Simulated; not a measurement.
**SnGe7: a bulk modulus from differences**

The structure comes from a proposed guess, relaxed at this level; another structure or a mixture of phases may lie lower.

Theory: DFT PBE, scalar-relativistic, plane waves, PAW. Plane waves to 420 eV, an 8×8×4 mesh through Γ for the 8-atom cell and 0.10 eV Gaussian smearing; no spin polarisation.

```cif
data_structure
_symmetry_space_group_name_H-M 'P-4m2'
_symmetry_Int_Tables_number 115
_cell_length_a 4.1547
_cell_length_b 4.1547
_cell_length_c 11.7747
_cell_angle_alpha 90.000
_cell_angle_beta 90.000
_cell_angle_gamma 90.000
_cell_volume 203.25
loop_
_atom_site_label
_atom_site_type_symbol
_atom_site_symmetry_multiplicity
_atom_site_Wyckoff_symbol
_atom_site_fract_x
_atom_site_fract_y
_atom_site_fract_z
_atom_site_occupancy
Sn1 Sn 1 a 0.00000 0.00000 0.00000 1
Ge1 Ge 2 f 0.50000 0.50000 0.74149 1
Ge2 Ge 2 g 0.00000 0.50000 0.62065 1
Ge3 Ge 2 g 0.50000 0.00000 0.86155 1
Ge4 Ge 1 d 0.00000 0.00000 0.50000 1
```

The cell was set to several volumes, with shape and atoms relaxed at each where symmetry leaves them free. Pressure is positive in compression, and energies count from the lowest row.

```
row  V (Å³/atom)  P (GPa)  ΔE (meV/atom)  gap on mesh (eV)
  1       22.357     9.41           79.1              0.02
  2       23.120        ?              ?                 ?
  3       23.882     3.90           17.3              0.00
  4       24.644     1.77            4.0              0.00
  5       25.406    -0.01            0.0              0.00
  6       26.168    -1.50            3.7              0.00
  7       26.930    -2.74           14.0              0.00
  8       27.947    -4.10           35.9              0.00
```

Question: Find B = −V·ΔP/ΔV from rows 4 and 6 and from rows 1 and 3, and from the two its slope B′ and its value B0 at zero pressure.

Answer: Rows 4 and 6 give −(24.644 + 26.168)/2 × (-1.50 − (1.77))/(26.168 − 24.644) = 54.5 GPa at a mean pressure of 0.14 GPa. Rows 1 and 3 give −(22.357 + 23.882)/2 × (3.90 − (9.41))/(23.882 − 22.357) = 83.5 GPa at a mean pressure of 6.66 GPa. So B′ = (83.5 − 54.5)/(6.66 − (0.14)) = 4.45 and B0 = 54.5 − 4.45 × (0.14) = 53.9 GPa. A third-order Birch–Murnaghan fit to all the energies gives B0 = 54.2 GPa and B′ = 4.8.

Question: Estimate the pressure and energy of row 2.

Answer: From row 5, V0 = 25.406 × (1 + (-0.01)/53.9) = 25.401 Å³/atom. Murnaghan's form P = (B0/B′)·[(V0/V)^B′ − 1] gives (53.9/4.45) × [(25.401/23.120)^4.45 − 1] = 6.30 GPa; the computed pressure is 6.42 GPa, so the estimate is off by -0.12 GPa. The work of compression from row 3, with the mean of the two pressures, gives ΔE = 17.3 + (6.30 + 3.90)/2 × (23.882 − 23.120)/160.2 × 1000 = 41.6 meV/atom (1 eV/Å³ = 160.2 GPa); the computed value is 41.7 meV/atom. It has no gap on its mesh.

The zero gap may come from the functional, which often closes small gaps. All volumes keep the k mesh of the relaxed cell. A later test with randomly moved atoms came back to the same energy, though modes that don't fit the test's cell weren't probed.

Wall-clock times with 8 atoms in the input, where recorded: PBE cell relaxation (2 runs), 49 s to 4.3 min each; PBE fixed-volume relaxation (7 runs), 3.1 to 4.4 min each. They ran on one thread of Intel Xeon at 2.7 GHz. Launch command: `dft run input.yaml --threads 1 --pin off --max-ram 2560MiB --backend cpu --events-out ev --progress --plain --runs-dir out`. Each time covers all that its run computed. The hosts were shared, so the times are rough. The program was a development build.
